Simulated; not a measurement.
**Calculated 139La NMR of the central transition for La2CN3Cl**

Cell: a Materials Project structure (computed, not necessarily an observed phase), its atoms then relaxed with PBE in this cell.

Space group Cmmm (No. 65); a = 9.6661, b = 13.4743, c = 3.9593 Å.

| site | Wyckoff | site symmetry | x | y | z |
| --- | --- | --- | --- | --- | --- |
| La1 | 4h | 2mm | 0.7873 | 0.0000 | 0.5000 |
| La2 | 4i | m2m | 0.5000 | 0.8621 | 0.0000 |
| C | 4f | ..2/m | 0.2500 | 0.2500 | 0.5000 |
| N7 | 4g | 2mm | 0.3446 | 0.0000 | 0.0000 |
| N9 | 8q | ..m | 0.3275 | 0.1772 | 0.5000 |
| Cl | 4i | m2m | 0.5000 | 0.3782 | 0.0000 |

One atom of each set is listed; the run and its k-mesh use a cell of 14 atoms with edges of 8.29, 8.29, 3.96 Å.

Method: Kohn–Sham DFT, r2SCAN, plane waves and PAW, scalar-relativistic, 500 eV cutoff, Γ-centred 4×4×7 k-points, Fermi–Dirac smearing 0.02 eV.

139La has I = 7/2 and Q = 206.0 mb (Pyykkö 2018); at 14.1 T its Larmor frequency is ν₀ = 85.5 MHz (from the bare nuclear moment; shielding lowers the observed one by a per cent or two). Only the quadrupole interaction is simulated: positions count from each site's isotropic chemical shift, and shift anisotropy, dipolar and J coupling are left out.

(1) What does the 139La spectrum (static powder) show for each site?

Results:

(1) 

```json
{"site": "La1", "first shell": "4 N at 2.35–2.63 Å, 4 Cl at 3.29 Å", "C_Q (MHz)": "-77.0", "η": "0.36", "P_Q (MHz)": "78.7", "δ_QIS (ppm)": "-2163", "breadth (kHz)": "1222"}
{"site": "La2", "first shell": "6 N at 2.39–2.64 Å, 1 Cl at 3.24 Å", "C_Q (MHz)": "-46.4", "η": "0.53", "P_Q (MHz)": "48.5", "δ_QIS (ppm)": "-822", "breadth (kHz)": "495"}
```

δ_QIS = −(ν_Q²/30ν₀²)[I(I+1) − 3/4](1 + η²/3) × 10⁶ ppm with ν_Q = 3|C_Q|/[2I(2I−1)]; it falls as 1/B₀² in ppm, and the breadth as 1/B₀ in kHz.

The largest force is 0.7 eV/Å, so the atoms aren't at the calculated equilibrium and relaxing them would move these values. Without spin–orbit coupling (the program notes it for La) the gradients can shift by some per cent, and by up to a factor of two, as the program warns.

Run time: the run behind this (14 atoms in its input) took 2 min (wall time) on one thread of Arm Neoverse V1. The command was `dft run input.yaml --threads 1 --pin off --max-ram 2560MiB --backend cpu --events-out ev --progress --plain --runs-dir out`. The host was shared, and the program was a development build.
